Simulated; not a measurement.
Is this CdO2 structure a true minimum?

The cell was found from a proposed guess, not taken from experiment.

All numbers below come from DFT PBE, scalar-relativistic, plane waves, PAW. Settings: cutoff 420 eV, Γ-centred mesh 8×6×8 on the computed 6-atom cell, Gaussian smearing of 0.02 eV; no spin polarisation.

The cell below (6 atoms, space group Pnnm (No. 58)) is relaxed within its symmetry.

```
CELL_PARAMETERS angstrom
4.15056 0.00000 0.00000
0.00000 5.38897 0.00000
0.00000 0.00000 3.55167
ATOMIC_POSITIONS crystal
Cd 0.00000 0.00000 0.00000
Cd 0.50000 0.50000 0.50000
O 0.85332 0.58040 0.00000
O 0.14668 0.41960 0.00000
O 0.35332 0.91960 0.50000
O 0.64668 0.08040 0.50000
```

For the test a repeat of it with 12 atoms (edges 3.55, 5.39, 8.30 Å) was strained at random (σ = 1.5 % a component), the atoms were moved at random (σ = 0.05 Å), and all was relaxed again on a coarse 4×4×2 mesh (in the run’s order of axes) with 0.10 eV smearing, with no symmetry imposed.

Q: Does it come back?

A: It returns, within 1 meV/atom of the unmoved cell on that mesh and with the same symmetry when read at 0.1 Å. No instability shows in this cell; modes of other wave vectors, which need another repeat, aren't tested.

Wall times, where recorded: PBE single point (12 atoms), 3.6 s; PBE cell relaxation (2 runs, 6 to 12 atoms), 24 to 50 s each. They ran on one thread of AMD EPYC 9R45 (Zen 5). This isn't a like-for-like benchmark. The hosts were shared, so the times are rough. The program was a development build.
